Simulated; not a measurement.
## LuBRh3: Bi on a Lu site

Level of theory: PBEsol, no spin polarisation, scalar-relativistic; plane waves to 420 eV (PAW set soft_2), k-mesh 4×4×4 shifted by half a step.

The relaxed host crystal (no gap at this level of theory):

```yaml
crystal:
  lattice:
    - [4.12095, 0.00000, 0.00000]
    - [0.00000, 4.12095, 0.00000]
    - [0.00000, 0.00000, 4.12095]
  atoms:
    - { symbol: Lu, position: [0.00000, 0.00000, 0.00000] }
    - { symbol: Rh, position: [0.00000, 0.50000, 0.50000] }
    - { symbol: Rh, position: [0.50000, 0.00000, 0.50000] }
    - { symbol: Rh, position: [0.50000, 0.50000, 0.00000] }
    - { symbol: B, position: [0.50000, 0.50000, 0.50000] }
```

Supercell of 20 atoms, rows of the matrix [[-1,1,1],[1,-1,1],[1,1,-1]] times the cell vectors; Bi on a Lu site at (0.000, 0.000, 0.000) in fractions of the cell above. Atoms are relaxed at the host's cell, from a start shaken by 0.05 Å near the defect. The cell loses 1 of its 4 Lu, so this is a heavily doped crystal.

Nearest atoms to the Bi atom: in the perfect crystal Rh 2.91 Å, Rh 2.91 Å, Rh 2.91 Å, Rh 2.91 Å, Rh 2.91 Å, Rh 2.91 Å, Rh 2.91 Å, Rh 2.91 Å; relaxed Rh 2.92 Å, Rh 2.92 Å, Rh 2.92 Å, Rh 2.92 Å, Rh 2.92 Å, Rh 2.92 Å, Rh 2.92 Å, Rh 2.92 Å.

| charge | gap of the cell on the mesh (eV) |
| --- | --- |
| 0 | 0.00 |

Formation energy of the neutral defect: 3.13 eV, taking atoms from and to the elements' standard states (no corrections for gases), so it belongs to those chemical potentials alone.

Relaxed cell at charge 0:

```
LuBRh3 Bi_Lu charge 0
1.0
    -4.1209    4.1209    4.1209
     4.1209   -4.1209    4.1209
     4.1209    4.1209   -4.1209
Bi Lu Rh B
1 3 12 4
Direct
  0.5013 0.0002 0.5003
  0.0010 0.5003 0.4998
  0.0012 0.0000 0.9999
  0.5006 0.4993 0.0000
  0.5010 0.2503 0.2500
  0.9993 0.7497 0.2488
  0.0019 0.2507 0.7503
  0.5013 0.7493 0.7513
  0.7516 0.5021 0.7508
  0.2504 0.9997 0.7500
  0.2502 0.4993 0.2494
  0.7517 0.9998 0.2487
  0.2501 0.2510 0.5001
  0.7514 0.7497 0.5001
  0.7518 0.2507 0.0015
  0.2498 0.7490 0.9978
  0.5005 0.5002 0.4996
  0.0010 0.0002 0.5000
  0.0004 0.5002 0.9996
  0.5007 0.0003 0.0002
```

Caveats: small supercell, so energies and levels can be off by tenths of an eV; one random start near the defect, so other minima are possible.

Wall-clock times, where recorded: PBEsol single point (20 atoms), 9.2 s; PBEsol cell relaxation (5 atoms), 13 s; PBEsol relaxation (20 atoms), 5.7 min. They ran on 8 threads of AMD EPYC 7R43 (Zen 3). Launch command: `dft run input.yaml --threads 8 --pin off --max-ram 14336MiB --backend cpu --events-out ev --progress --plain --runs-dir out`. The times give a sense of scale, and aren't a controlled comparison. The machines were shared, so the times are rough. The program was a development build.
